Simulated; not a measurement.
# Two states of KFeS2O8

```
Fe K S O
1.0
     4.91693    0.00000    0.00000
     2.02333    4.45535    0.00000
     0.00000    0.00000   21.10532
Fe K S O
1 1 2 8
Cartesian
  0.5767 0.3083 7.0015
  0.3351 0.1729 3.0598
  3.0360 1.8950 5.4302
  4.4228 2.7767 0.6578
  2.2608 1.3019 6.4610
  5.9924 3.7015 7.5552
  2.5498 1.5657 4.0561
  4.8925 3.0997 1.9962
  4.4447 1.3415 5.5749
  4.3510 1.3413 0.4756
  2.9908 3.3083 0.4516
  3.1290 3.3672 5.6364
```

The numbers come from plane-wave PAW DFT: PBE, with U_eff = 6.09 eV on Fe d (all-electron-ortho-atomic projectors), 420 eV, 4×4×1 Γ-centred k points, gaussian occupations (width 0.0524 eV). Nothing was relaxed.

State A: no moments (no spin polarisation). State B: Fe1 up, O6 down (collinear spin).

Q: Compare the two self-consistent states.

A: State B is lower by 260.3 meV an atom at zero smearing; in free energy at this smearing B lies -259.3 meV an atom from A.

| state | free energy (meV/atom) | largest moment in a small sphere (μB) | net moment (μB/cell) | gap on mesh (eV) | pressure (GPa) | largest force (eV/Å) |
| --- | --- | --- | --- | --- | --- | --- |
| A | 259.3 | 0.00 | 0.00 | metal | -0.4 | 5.84 |
| B | 0.0 | 3.24 | 3.00 | metal | 0.8 | 5.85 |

Origin: a slab in vacuum, so it need not be a known compound. Caveats: the exchange-correlation potential is rough where the density is thin; another magnetic order, which this cell may not hold, can open a gap; the k mesh is coarse if the cell is a metal; atoms or cell far from equilibrium; stress is the mean over slab and vacuum; odd electron count without spin polarisation, so a magnetic state may lie lower.

Cost: of two timed runs behind this (inputs of 12 atoms), the shorter needed 46 s of wall time and the longer 7.1 min, on 2 threads (processor not recorded). The program was a development build.
